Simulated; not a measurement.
**NaVAsO5: field gradients at two levels of theory**

Cell: a Materials Project structure (computed, not necessarily an observed phase), its atoms then relaxed with PBE in this cell.

```
Na V As O
1.0
     6.80705    0.00000    0.00000
     0.00000    8.87978    0.00000
    -3.00440    0.00000    6.55907
Na V As O
4 4 4 20
Direct
  0.24228 0.57925 0.23052
  0.75772 0.07925 0.26948
  0.75772 0.42075 0.76948
  0.24228 0.92075 0.73052
  0.74488 0.73933 0.52353
  0.25512 0.23933 0.97647
  0.25512 0.26067 0.47647
  0.74488 0.76067 0.02353
  0.24945 0.56485 0.74789
  0.75055 0.06485 0.75211
  0.75055 0.43515 0.25211
  0.24945 0.93515 0.24789
  0.43388 0.69220 0.90270
  0.56612 0.19220 0.59730
  0.56612 0.30780 0.09730
  0.43388 0.80780 0.40270
  0.63714 0.54331 0.38004
  0.36286 0.04331 0.11996
  0.36286 0.45669 0.61996
  0.63714 0.95669 0.88004
  0.75292 0.69007 0.74811
  0.24708 0.19007 0.75189
  0.24708 0.30993 0.25189
  0.75292 0.80993 0.24811
  0.84509 0.95566 0.60891
  0.15491 0.45566 0.89109
  0.15491 0.04434 0.39109
  0.84509 0.54434 0.10891
  0.05120 0.82161 0.07987
  0.94880 0.32161 0.42013
  0.94880 0.17839 0.92013
  0.05120 0.67839 0.57987
```

Atoms are numbered from 1 in the order listed; like atoms form one site, named after its first atom.

First run. Level of theory: DFT, PBE, plane waves and PAW, scalar-relativistic, collinear spin, 420 eV cutoff, Γ-centred 6×4×5 k-points, Fermi–Dirac smearing 0.05 eV. Start moments as typed (μB): 0 0 0 0 -1 1 1 -1 0 0 0 0 0 0 0 0 0 0 0 0 0 0 0 0 0 0 0 0 0 0 0 0 by atom.

```
site  atom  V_zz (10²¹ V/m²)     η  m (μB)
  Na     1              1.06  0.31    0.00
   V     5              1.26  0.68   -0.67
  As     9             -1.30  0.35    0.00
 O13    13             13.90  0.17    0.00
 O17    17             13.19  0.26    0.00
 O21    21             -1.06  0.88    0.07
 O25    25             13.30  0.30    0.00
 O29    29             13.84  0.23   -0.01
```

Second run. The same atoms and settings, except that the functional is r2SCAN and the cutoff is 500 eV.

Problem. What does the second run give?

Solution. 

```csv
site,atom,V_zz,η,change of V_zz,m (μB)
Na,1,1.12,0.30,+0.06,0.00
V,5,2.08,0.27,+0.82,-0.73
As,9,-1.46,0.32,-0.16,0.00
O13,13,14.21,0.18,+0.31,0.00
O17,17,13.57,0.24,+0.38,0.00
O21,21,-0.84,0.98,+0.22,0.10
O25,25,13.70,0.29,+0.40,0.00
O29,29,14.18,0.23,+0.34,-0.01
```

The largest change of V_zz is on V, from 1.26 to 2.08. In per cent, |V_zz| changes by +6 on Na, +65 on V, +13 on As, -20 to +3 on O (all sites that start above 0.5). Where |V_zz| stays above 0.1, η moves most on V, from 0.68 to 0.27. The absolute magnetisation of the cell goes from 4.7 to 5.1 μB.

The magnetic order is the one that the run reached from its start moments, not necessarily the measured one.
For the first run: With a gap of 0.5 eV on this mesh, the gradients can still move by some per cent as the k-mesh gets denser.
For the second run: At this cell the r2SCAN pressure is -7 GPa, so with r2SCAN the cell would shrink if it were relaxed. The entry's cell may itself be off. The largest force is 0.6 eV/Å, so the atoms aren't at the calculated equilibrium and relaxing them would move these values. The program didn't check the stability of this electronic state in full, so a lower one may lie near.

Cost: of two timed runs behind this (inputs of 32 atoms), the shorter took 4.8 min of wall time and the longer 8.6 min, on 4 threads of Intel Xeon 6975P-C (Granite Rapids). Launch command: `dft run input.yaml --threads 4 --pin off --max-ram 8192MiB --backend cpu --events-out ev --progress --plain --runs-dir out`. The hosts were shared with other jobs. The program was a development build.
